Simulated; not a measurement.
Start of a relaxation of RbBH4:

```yaml
crystal:
  lattice:
    - [4.44014, 0.00000, 0.00000]
    - [0.00000, 4.44014, 0.00000]
    - [0.00000, 0.00000, 4.28869]
  atoms:
    - { symbol: Rb, position: [0.00000, 0.00000, 0.96786] }
    - { symbol: B, position: [0.50000, 0.50000, 0.38966] }
    - { symbol: H, position: [0.33557, 0.50000, 0.96691] }
    - { symbol: H, position: [0.66443, 0.50000, 0.96691] }
    - { symbol: H, position: [0.50000, 0.33557, 0.96691] }
    - { symbol: H, position: [0.50000, 0.66443, 0.96691] }
```

All numbers below come from DFT PBE, scalar-relativistic, plane waves, PAW. Cutoff 420 eV, Gaussian smearing, Γ-centred meshes. Cell and atoms relax first on a coarse mesh, the cell is then made exact in the group found at 0.06 to 0.08 Å, and last on a converged mesh; the steps can't lower the symmetry of their start. No spin polarisation.

A guess keeps its type if space group and coordination stay and the shape of the cell changes little (axis ratios within about 15 %, angles within 6°); the volume may change.

**Question.** Will the relaxed cell still be of the starting type?

**Answer.** It doesn't keep its type. The symmetry stays P4mm (No. 99). The volume per atom grows by 10.0 %, from 14.1 to 15.5 Å³. The shortest distance goes from 1.03 Å (H–H) to 1.26 Å (B–H). The ratio c/a of the conventional cell changes by a factor of 1.28. Counting neighbours within 15 % of an atom's shortest distance, the start has B 4, H 2, Rb 8 and the end B 4, H 3, Rb 20. In detail, at the end around Rb lie 8 H at 3.35 Å, 4 B at 3.36 Å and 8 H at 3.74 Å; around B lie 4 H at 1.26 Å, 4 H at 3.35 Å and 4 Rb at 3.36 Å; around H lie 1 B at 1.26 Å, 2 H at 1.38 Å, 1 H at 1.95 Å, 1 H at 2.27 Å, 1 B at 3.35 Å, 2 Rb at 3.35 Å, 4 H at 3.39 Å and 2 Rb at 3.74 Å.

```xyz
6
Lattice="4.2266 0.0000 0.0000 0.0000 4.2266 0.0000 0.0000 0.0000 5.2076" Properties=species:S:1:pos:R:3 pbc="T T T"
Rb    0.0000    0.0000    2.8794
B     2.1133    2.1133    1.3398
H     1.1363    2.1133    0.5402
H     3.0902    2.1133    0.5402
H     2.1133    1.1363    0.5402
H     2.1133    3.0902    0.5402
```

The zero of energy is the elements' standard structures at the same level (H₂ as a molecule); no fitted shifts are applied.

**Question.** At what energy does it end?

**Answer.** +0.283 eV/atom. It can't be a ground state, since the elements alone are lower.

The last run used a 6×6×6 mesh for its 6-atom cell and Gaussian smearing of 0.02 eV. With hydrogen, zero-point motion can shift formation energies by some tens of meV/atom. Symmetry constrained the relaxation, so the result can be a saddle point. Another cell of the same search, in Cm, lies 0.67 eV/atom lower, so this cell isn't the stable form at this level.

Timing: 4 of the runs behind this (inputs of 6 atoms; 1 unconverged or failed) lasted 8.4 to 43 s of wall time each, on one thread of Arm Neoverse V2. Launch command: `dft run input.yaml --threads 1 --pin off --max-ram 2560MiB --backend cpu --events-out ev --progress --plain --runs-dir out`. The hosts were shared, so the times are rough. The program was a development build.
